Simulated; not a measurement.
**La and Lu on the sites of rock salt: ordering energies of LaLu2N3**

The calculation used DFT PBE, scalar-relativistic, plane waves, PAW. All cells share a 420 eV cutoff and Γ-centred k meshes spaced about 0.3 Å⁻¹ or finer (0.25 for metals, 2π included). No spin polarisation.

All energies are static (0 K, no zero-point motion). Each row is a relaxed arrangement of La and Lu on shared sites of the rock salt type. The column n gives the unlike atoms among the 12 nearest shared sites, averaged over those sites; energies count from the lowest row.

| row | space group | source | atoms | n (of 12) | V (Å³/atom) | gap on mesh (eV) | ΔE (meV/atom) |
| --- | --- | --- | --- | --- | --- | --- | --- |
| 1 | P-3m1 (No. 164) | invented | 6 | 4.00 | 15.10 | 0 | 0.0 |
| 2 | I4/mmm (No. 139) | invented | 6 | 5.33 | 15.41 | 0 | 50.1 |
| 3 | C2/m (No. 12) | invented | 12 | 6.00 | 15.21 | 0.11 | ? |
| 4 | Immm (No. 71) | invented | 6 | 6.67 | 15.26 | 0 | 25.1 |
| 5 | C2/c (No. 15) | invented | 12 | 6.67 | 15.26 | 0.13 | 23.9 |

The cell of row 3:

```cif
data_structure
_symmetry_space_group_name_H-M 'C2/m'
_symmetry_Int_Tables_number 12
_cell_length_a 6.0631
_cell_length_b 10.5160
_cell_length_c 6.0710
_cell_angle_alpha 90.000
_cell_angle_beta 109.380
_cell_angle_gamma 90.000
_cell_volume 365.15
loop_
_atom_site_label
_atom_site_type_symbol
_atom_site_symmetry_multiplicity
_atom_site_Wyckoff_symbol
_atom_site_fract_x
_atom_site_fract_y
_atom_site_fract_z
_atom_site_occupancy
La1 La 4 g 0.50000 0.33262 0.00000 1
Lu1 Lu 2 c 0.00000 0.00000 0.50000 1
Lu2 Lu 4 h 0.50000 0.16214 0.50000 1
Lu3 Lu 2 b 0.50000 0.00000 0.00000 1
N1 N 8 j 0.74725 0.15904 0.26427 1
N2 N 4 i 0.73109 0.00000 0.73745 1
```

Question: Estimate the missing energy, and say where the row ranks.

Answer: 12.7 meV/atom, above row 1 and below row 5. The count n alone doesn't order these rows. Row 3: Around La lie 6 N at 2.56 Å, 3 La at 3.49–3.52 Å and 9 Lu at 3.50–3.53 Å; around Lu on a site of symmetry 2/m lie 6 N at 2.40–2.51 Å, 8 Lu at 3.48–3.55 Å and 4 La at 3.51 Å; Lu on a site of symmetry 2 has 4 N at 2.37–2.39 Å, 2 N at 2.54 Å, 8 Lu at 3.41–3.55 Å and 4 La at 3.51–3.53 Å; N on a site of symmetry 1 is surrounded by 4 Lu at 2.39–2.54 Å and 2 La at 2.56 Å; 2 more sites not described.

For metals, differences of a few meV/atom aren't resolved. Kohn–Sham gaps at this level usually fall short of measured ones. The zero gap of P-3m1, Immm may come from the functional, which often closes small gaps, or the cell may be a true semimetal. Only small cells were tried; in real samples the shared sites are often disordered. Some candidate types were left out of the draw beforehand, so a known form may be missing.

Wall time of the runs, where recorded: PBE cell relaxation (10 runs, 6 to 12 atoms), 25 s to 19 min each on one thread; PBE phonon run, 9.3 min on 3 threads. They ran on Intel Xeon at 2.7 GHz. Launch command of the longest: `dft run input.yaml --threads 1 --pin off --max-ram 2560MiB --backend cpu --events-out ev --progress --plain --runs-dir out`. The times give a sense of scale, and aren't a controlled comparison. The hosts were shared with other jobs. The program was a development build.
